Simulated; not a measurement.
Method: DFT PBE, scalar-relativistic, plane waves, PAW. Settings: cutoff 420 eV, Γ-centred meshes spaced at most about 0.3 Å⁻¹, and about 0.25 Å⁻¹ or finer for metals (2π included), Gaussian smearing. No spin polarisation.

All energies are static (0 K, no zero-point motion).

Two forms of SrB3 were relaxed alike.

1.

```yaml
crystal:
  lattice:
    - [4.75389, 0.00000, 0.00000]
    - [-2.37694, 4.11699, 0.00000]
    - [0.00000, 0.00000, 7.30649]
  atoms:
    - { symbol: Sr, position: [0.33333, 0.66667, 0.25000] }
    - { symbol: Sr, position: [0.66667, 0.33333, 0.75000] }
    - { symbol: B, position: [0.00000, 0.00000, 0.25000] }
    - { symbol: B, position: [0.00000, 0.00000, 0.75000] }
    - { symbol: B, position: [0.33333, 0.66667, 0.64139] }
    - { symbol: B, position: [0.66667, 0.33333, 0.14139] }
    - { symbol: B, position: [0.33333, 0.66667, 0.85861] }
    - { symbol: B, position: [0.66667, 0.33333, 0.35861] }
```

2.

```yaml
crystal:
  lattice:
    - [0.00000, 2.97623, 2.97623]
    - [2.97623, 0.00000, 2.97623]
    - [2.97623, 2.97623, 0.00000]
  atoms:
    - { symbol: Sr, position: [0.00000, 0.00000, 0.00000] }
    - { symbol: B, position: [0.50000, 0.50000, 0.50000] }
    - { symbol: B, position: [0.75000, 0.75000, 0.75000] }
    - { symbol: B, position: [0.25000, 0.25000, 0.25000] }
```

Question: Which is lower in energy, and by how much?

Answer: Cell 1 is lower, by 14 meV/atom. Cell 1 has the anti-Na3As type, space group P6_3/mmc (No. 194), 17.9 Å³/atom and no gap on its mesh; cell 2 has the BiF3 (D0_3) type, space group Fm-3m (No. 225), 13.2 Å³/atom and no gap. Counting B atoms around Sr (those within 1.25 times the shortest such distance or 1.15 times the sum of covalent radii; a plus sign parts nearer from farther groups), cell 1 has Sr 11 and cell 2 has Sr 8+6. Cell 1 holds B–B pairs (shortest 1.59 Å); in cell 2 the shortest B–B distance is 2.58 Å. The lower one is the more open, so pressure narrows the difference. Even the lower one lies +1.80 eV/atom against the reference forms of the elements (uncorrected), so neither is stable at this level. In cell 1, Sr has 11 B at 2.74–2.86 Å; B on a site of symmetry -6m2 has 3 Sr at 2.74 Å and 6 B at 2.86 Å; B on a site of symmetry 3m has 1 B at 1.59 Å, 4 Sr at 2.86 Å and 3 B at 2.86 Å. In cell 2, Sr has 8 B at 2.58 Å and 6 B at 2.98 Å; B on a site of symmetry m-3m has 8 B at 2.58 Å and 6 Sr at 2.98 Å; around B on a site of symmetry -43m lie 4 B at 2.58 Å, 4 Sr at 2.58 Å and 6 B at 2.98 Å. Both come from invented guesses. The lowest form computed isn't among them: it has space group P2/m (No. 10), 12.6 Å³/atom and lies 1.67 eV/atom below the best shown.

For metals, differences of a few meV/atom aren't resolved. Cells relaxed within their symmetry can be saddle points. Some candidate types were left out of the draw beforehand, so a known form may be missing.
